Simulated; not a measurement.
Method: DFT PBE, scalar-relativistic, plane waves, PAW. All cells share a 420 eV cutoff and Γ-centred k meshes spaced at most about 0.3 Å⁻¹ (about 0.25 or finer for metals, 2π included). Spin is collinear.

Each guess is relaxed in cell and atoms at zero pressure, on a coarse mesh first where it starts far from rest and then on a converged one. The steps can't lower the symmetry of the start, but it can rise. Energies are static (0 K, no zero-point motion).

Two unrelaxed guesses for CrB2RuN:

Guess 1. (collinear spin from parallel moments)

```xyz
5
Lattice="-2.0018 2.4727 3.1188 2.0018 -2.4727 3.1188 2.0018 2.4727 -3.1188" Properties=species:S:1:pos:R:3 pbc="T T T"
Cr    0.0000    0.0000    3.1188
B     0.0000    2.4727    1.0844
B     2.0018    0.0000    2.0344
Ru    0.0000    0.0000    0.0000
N     0.0000    2.4727    0.0000
```

Guess 2. (collinear spin from parallel moments)

```xyz
5
Lattice="3.5204 0.0000 0.0000 0.0000 3.5204 0.0000 0.0000 0.0000 3.5281" Properties=species:S:1:pos:R:3 pbc="T T T"
Cr    1.7602    1.7602    1.7640
B     1.7602    0.0000    1.7640
B     0.0000    1.7602    1.7640
Ru    0.0000    0.0000    0.0000
N     1.7602    1.7602    0.0000
```

Question: Where do they end, and which end is lower?

Answer: Guess 1 ends lower, by 1.07 eV/atom. Guess 1: Immm at 12.4 Å³/atom → Immm at 9.0 Å³/atom; Guess 2: P4/mmm at 8.7 Å³/atom → P4/mmm at 10.8 Å³/atom. Counting B, Cr or Ru atoms around N (for each partner element, those within 1.25 times its shortest distance or 1.15 times the sum of covalent radii, where it is the nearest in units of that sum or under 1.3; a plus sign parts groups by distance over the sum of covalent radii), the end of guess 1 has N 6 and the end of guess 2 has N 2+4. End of guess 1. Conventional cell: a = 3.902 Å, b = 4.287 Å, c = 5.409 Å. Around Cr lie 2 N at 1.95 Å, 8 B at 2.45–2.47 Å, 2 Ru at 2.70 Å and 4 Ru at 2.90 Å; B is surrounded by 1 N at 1.49 Å and 2 Ru at 2.30 Å; Ru has 2 N at 2.14 Å, 4 B at 2.30 Å, 4 B at 2.61 Å, 2 Cr at 2.70 Å and 4 Cr at 2.90 Å; N has 2 B at 1.49 Å, 2 Cr at 1.95 Å and 2 Ru at 2.14 Å. End of guess 2. Conventional cell: a = 3.903 Å, c = 3.531 Å. Cr is surrounded by 2 N at 1.77 Å and 4 B at 1.95 Å; B has 2 Cr at 1.95 Å, 4 N at 2.63 Å and 4 Ru at 2.63 Å; Ru is surrounded by 8 B at 2.63 Å and 4 N at 2.76 Å; N has 2 Cr at 1.77 Å, 8 B at 2.63 Å and 4 Ru at 2.76 Å.

Ends held by symmetry can be saddle points. Even the lowest of the cells shown lies +0.22 eV/atom against the elements. The magnetic state reached may not be the lowest. Some candidate types were left out of the draw beforehand, so a known form may be missing.
